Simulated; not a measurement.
# LaS with hamiltonian.hubbard changed

Level of theory: PBE, no spin polarisation, scalar-relativistic; plane waves to 420 eV (PAW set soft_2), k-mesh 10×10×10. These are the settings of the reference run.

Cell:

```cif
data_structure
_symmetry_space_group_name_H-M 'P 1'
_symmetry_Int_Tables_number 1
_cell_length_a 4.1598
_cell_length_b 4.1598
_cell_length_c 4.1598
_cell_angle_alpha 60.000
_cell_angle_beta 60.000
_cell_angle_gamma 60.000
_cell_volume 50.90
loop_
_atom_site_label
_atom_site_type_symbol
_atom_site_fract_x
_atom_site_fract_y
_atom_site_fract_z
_atom_site_occupancy
La1 La 0.50000 0.50000 0.50000 1
S1 S 0.00000 0.00000 0.00000 1
```

The reference run of this cell is solved again as a single point with these keys changed:

| key | reference run | changed run |
| --- | --- | --- |
| hamiltonian.hubbard | not typed | {sites: [{species: La, l: f, u_eff: 5.0}], double_counting: amf} |

Question: How does the changed run end?

Answer: 

| quantity | reference run | changed run |
| --- | --- | --- |
| pressure (GPa) | 0.0 | 0.0 |
| largest force (eV/Å) | 0.00 | 0.00 |
| gap on the mesh (eV) | 0.00 | 0.00 |

The Hamiltonian isn't the same, so energies aren't compared. It took 7 iterations.

Caveats: a single point, atoms not relaxed again; a change of U can also leave the f or d shell in another state.

Cost: of two timed runs behind this (inputs of 2 atoms), the shorter needed 0.73 s of wall time and the longer 1.7 s, on 8 threads of Arm Neoverse V1. Among them: PBE cell relaxation, 1.7 s. Launch command: `dft run input.yaml --threads 8 --pin off --max-ram 14336MiB --backend cpu --events-out ev --progress --plain --runs-dir out`. The hosts were shared, and the program was a development build.
